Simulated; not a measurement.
**Na started on a Cd site in zincblende CdTe, 64 atoms, charge +1**

All numbers come from an electronic-structure code (PAW, plane waves, no spin–orbit coupling) at the single k point (¼, ¼, ¼) without its symmetry partners. The atoms were relaxed with PBEsol in a fixed cell; other functionals are single points on those atoms unless said otherwise. The valence top and gap of the host come from its small cell on a dense mesh, with the band extrema sought between the mesh points, lined up by the mean potential, PBEsol gap 0.65 eV, r²SCAN gap 1.27 eV. The charge correction uses an assumed dielectric constant of 10.2.

Cell: a = 12.979 Å, b = 12.979 Å, c = 12.979 Å, α = 90.00°, β = 90.00°, γ = 90.00°.

Nearest atoms after relaxation, from the placed atom (for vacancies from the middle of the vacant sites): Te at 2.94 Å, Te at 2.94 Å, Te at 2.94 Å, Te at 2.94 Å.

Chemical potentials μ are those of reference phases of the elements at zero temperature by the same functional (the usual solids, diamond for C, grey Sn, and the molecules H2, N2, O2, F2, Cl2, Br2 and S8).

| functional | E(defect) − E(host) − Σ nμ + q·E_VBM (eV) | monopole (eV) | alignment (eV) | formation energy at E_F = VBM (eV) | moment (μB) | wall time, shared host |
| --- | --- | --- | --- | --- | --- | --- |
| PBEsol | 0.63 | 0.15 | -0.19 | 0.59 | 1.5 | 13 s on NVIDIA GB200 (relaxation) |
| r²SCAN | 0.70 | 0.15 | -0.19 | 0.66 | 1.9 | 12 s on NVIDIA GB200 |

Q: How does the monopole term follow by hand for this cubic cell?

A: q²·α·e²/(4πε₀)/(2εL) with the Madelung constant α = 2.837 and e²/4πε₀ = 14.40 eV·Å: 1 × 2.837 × 14.40 / (2 × 10.2 × 12.979) = 0.15 eV.

r²SCAN one-electron levels near the gap (the ten most localised at most), from the host's valence top, not corrected for the charge's images:

| level (eV) | spin | filling | atoms sharing it | element of the atom with most weight |
| --- | --- | --- | --- | --- |
| -0.30 | down | 1.00 | 28.0 | spread |
| -0.29 | down | 1.00 | 27.4 | spread |
| -0.09 | up | 0.98 | 44.7 | spread |
| -0.09 | up | 0.98 | 44.9 | spread |
| -0.01 | down | 0.02 | 39.1 | spread |
| -0.01 | down | 0.02 | 39.8 | spread |

The charge may sit partly in a band of the host, at the cell's one k point and not at the band edge; then the formation energy is too high and the charge correction doesn't apply as it stands.

All elements are taken at their own reference at once; growth conditions shift these energies, within the limits that competing phases set.

One k point and a cell of this size can leave errors of several tenths of an eV in such numbers.
